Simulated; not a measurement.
Relaxed bulk YbS, space group Fm-3m (No. 225):

```cif
data_structure
_symmetry_space_group_name_H-M 'Fm-3m'
_symmetry_Int_Tables_number 225
_cell_length_a 5.5820
_cell_length_b 5.5820
_cell_length_c 5.5820
_cell_angle_alpha 90.000
_cell_angle_beta 90.000
_cell_angle_gamma 90.000
_cell_volume 173.92
loop_
_atom_site_label
_atom_site_type_symbol
_atom_site_symmetry_multiplicity
_atom_site_Wyckoff_symbol
_atom_site_fract_x
_atom_site_fract_y
_atom_site_fract_z
_atom_site_occupancy
Yb1 Yb 4 b 0.50000 0.00000 0.00000 1
S1 S 4 a 0.00000 0.00000 0.00000 1
```

Miller indices refer to the conventional cell of Fm-3m (No. 225), a = 5.582 Å, b = 5.582 Å, c = 5.582 Å, α = 90.00°, β = 90.00°, γ = 90.00°.

The (110) slab of 5 planes, 7.9 Å thick with 15 Å of vacuum as cut; outer planes YbS (top) and YbS (bottom).

These are results of DFT PBE, scalar-relativistic, plane waves, PAW, not measurements. Cutoff 420 eV; k points 9×6×1 on the computed 10-atom cell (Γ-centred); Gaussian smearing, width 0.10 eV; no spin polarisation. A dipole correction removes the field between periodic images along c.

Results for the relaxed slab:

```yaml
Surface_energy_mean_of_both_faces: 1.06 J/m²
Work_function: 2.65 eV
```

Relaxation lowers the energy by 0.044 J/m² a face; the largest move is 0.138 Å.

```json
{"plane (bottom to top)": "1", "atoms": "YbS", "spacing to next, bulk (Å)": "1.974", "relaxed (Å)": "1.883", "change (%)": "-4.6", "rumpling (Å)": "0.166"}
{"plane (bottom to top)": "2", "atoms": "YbS", "spacing to next, bulk (Å)": "1.974", "relaxed (Å)": "2.009", "change (%)": "+1.8", "rumpling (Å)": "0.066"}
{"plane (bottom to top)": "3", "atoms": "YbS", "spacing to next, bulk (Å)": "1.974", "relaxed (Å)": "2.009", "change (%)": "+1.8", "rumpling (Å)": "0.000"}
{"plane (bottom to top)": "4", "atoms": "YbS", "spacing to next, bulk (Å)": "1.974", "relaxed (Å)": "1.883", "change (%)": "-4.6", "rumpling (Å)": "0.066"}
{"plane (bottom to top)": "5", "atoms": "YbS", "spacing to next, bulk (Å)": "", "relaxed (Å)": "", "change (%)": "", "rumpling (Å)": "0.166"}
```

Slabs this thin can still miss converged surface energies by a few hundredths of a J/m² and work functions by about a tenth of an eV.

Spin-orbit coupling is left out, which matters for the bands of heavy elements. Without a Hubbard U the f levels lie too near the Fermi level, so gaps, band edges and the localisation of f electrons are unreliable.

γ = (E_slab − N·E_bulk)/2A = 2.914 eV / (2 × 22.03 Å²) = 66.1 meV/Å² = 1.06 J/m², with N = 10 atoms. The cut crosses 4 bonds a cell (neighbours within 10 % of the shortest distances), so each costs 0.73 eV on this count. The top two spacings change in opposite senses (-4.6 and +1.8 %). The top plane, flat in the bulk, buckles with S 0.17 Å above Yb: the anion outward, the common sense of rumpling on ionic faces.

The (110) cut of rocksalt YbS is non-polar, since every plane holds equal numbers of cations and anions, so the surface needs no charge compensation. Its energy comes mainly from lost Yb–S coordination, and relaxation recovers only 0.044 J/m² of it per face. The spacings and rumpling together imply that the outer Yb sinks markedly while S stays near its bulk height. This is the usual response of an ionic surface: the under-coordinated cation strengthens its remaining bonds to the anions below, while the larger, polarisable sulfide ion stays outermost. The slight expansion of the next spacing partly offsets the contraction above it.

The bulk cell parameter of 5.582 Å is shorter than that known for divalent YbS, whereas PBE more often overestimates lattice constants. Probably the misplaced 4f states mix too strongly with the valence and conduction states, giving Yb some trivalent, and hence smaller, character. That error may carry over into the surface bonding. One facet alone doesn't establish the preferred cleavage plane, which in rocksalt crystals is normally (100).

Wall-clock times, where recorded: PBE cell relaxation (2 atoms), 13 s; PBE single point (2 runs, 2 to 10 atoms), 13 s to 2 min each; PBE relaxation (10 atoms), 7.2 min. They ran on 2 threads of Arm Neoverse V1. Launch command: `dft run input.yaml --threads 2 --pin off --max-ram 5632MiB --backend cpu --events-out ev --progress --plain --runs-dir out`. This isn't a like-for-like benchmark. The hosts were shared, so the times are rough. The program was a development build.
